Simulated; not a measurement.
Strain and the gap of Mg2Si (antifluorite)

Mg2Si (antifluorite), relaxed with r2SCAN in a PAW code. Space group Fm-3m (No. 225), cubic; conventional cell a = 6.338 Å, 21.22 Å³ an atom. Around Si lie 8 Mg at 2.74 Å; around Mg lie 4 Si at 2.74 Å.

The axes x, y and z are those of this cell:
```
CELL_PARAMETERS angstrom
0.00000 3.16896 3.16896
3.16896 0.00000 3.16896
3.16896 3.16896 0.00000
ATOMIC_POSITIONS crystal
Si 0.00000 0.00000 0.00000
Mg 0.25000 0.25000 0.25000
Mg 0.75000 0.75000 0.75000
```

Unstrained: The r2SCAN gap is indirect, 0.445 eV (Γ to X), below the direct gap of 2.481 eV at X. The HSE06 gap is indirect, 0.562 eV (Γ to X), below the direct gap of 2.538 eV at Γ. Meshes: r2SCAN 8×8×8, HSE06 6×6×6. Strains are changes of length per length, and xy shears are angles. After each strain the atoms were relaxed again with r2SCAN within the symmetry that the strain leaves, so tilts or polar shifts that break it weren't tested; points keep the names that they have in the unstrained zone. Calculated for a static, non-magnetic cell.

Changes of the least gap in eV (an overlap counts as a negative gap):

| strain | volume change (%) | space group | r2SCAN | HSE06 | energy rise, r2SCAN (meV/atom) |
| --- | --- | --- | --- | --- | --- |
| isotropic -2.0 % on every length | -5.9 | Fm-3m | -0.071 | -0.069 | 14.7 |
| epitaxial +0.5 % in the plane normal to [111], free normal strain -0.23 % | +0.8 | R-3m | -0.021 | -0.020 | 0.5 |
| epitaxial -1.0 % in the xy plane, free normal strain +0.37 % | -1.6 | I4/mmm | -0.061 | -0.059 | 1.9 |
| xy shear, engineering strain (angle) +1.0 % | 0.0 | Immm | -0.041 | -0.040 | 0.3 |
| epitaxial +1.5 % in the xy plane, free normal strain -0.53 % | +2.5 | I4/mmm | -0.094 | -0.093 | 4.1 |

Isotropic -2.0 % on every length. HSE06: the gap goes from 0.562 to 0.493 eV (-0.069 eV). Stress change with r2SCAN, compression positive: xx +3.98, yy +3.98, zz +3.98 GPa. For HSE06, dE_g/d ln V = 1.1 eV over this step.

Epitaxial +0.5 % in the plane normal to [111], free normal strain -0.23 %. HSE06: the gap goes from 0.562 to 0.542 eV (-0.020 eV); with r2SCAN the top three valence levels at Γ, degenerate before, become 1+2 from the top over 39 meV. Stress change with r2SCAN, compression positive: xx -0.43, yy -0.43, zz -0.43, xy +0.24, xz +0.24, yz +0.24 GPa.

Epitaxial -1.0 % in the xy plane, free normal strain +0.37 %. HSE06: the gap goes from 0.562 to 0.503 eV (-0.059 eV); with r2SCAN the top three valence levels at Γ, degenerate before, become 2+1 from the top over 65 meV. Stress change with r2SCAN, compression positive: xx +1.48, yy +1.48, zz 0.00 GPa.

Xy shear, engineering strain (angle) +1.0 %. HSE06: the gap goes from 0.562 to 0.522 eV (-0.040 eV); with r2SCAN the top three valence levels at Γ, degenerate before, become 1+1+1 from the top over 55 meV. Stress change with r2SCAN, compression positive: xx +0.01, yy +0.01, zz 0.00, xy -0.50 GPa.

Epitaxial +1.5 % in the xy plane, free normal strain -0.53 %. HSE06: the gap goes from 0.562 to 0.469 eV (-0.093 eV); with r2SCAN the top three valence levels at Γ, degenerate before, become 1+2 from the top over 90 meV. Stress change with r2SCAN, compression positive: xx -2.03, yy -2.03, zz +0.01 GPa.

The meshes of the hybrids are coarse, so their gaps aren't converged to the digits shown.

The splittings at Γ are without spin-orbit coupling, which regroups them where it is of like size or larger.

Wall times with 3 atoms in the input: r2SCAN single point (6 runs), 4 to 6.5 s each; HSE06 single point (6 runs), 64 s to 1.8 min each. They ran on 2 threads (processor not recorded). The times give a sense of scale, and aren't a controlled comparison. The program was a development build.
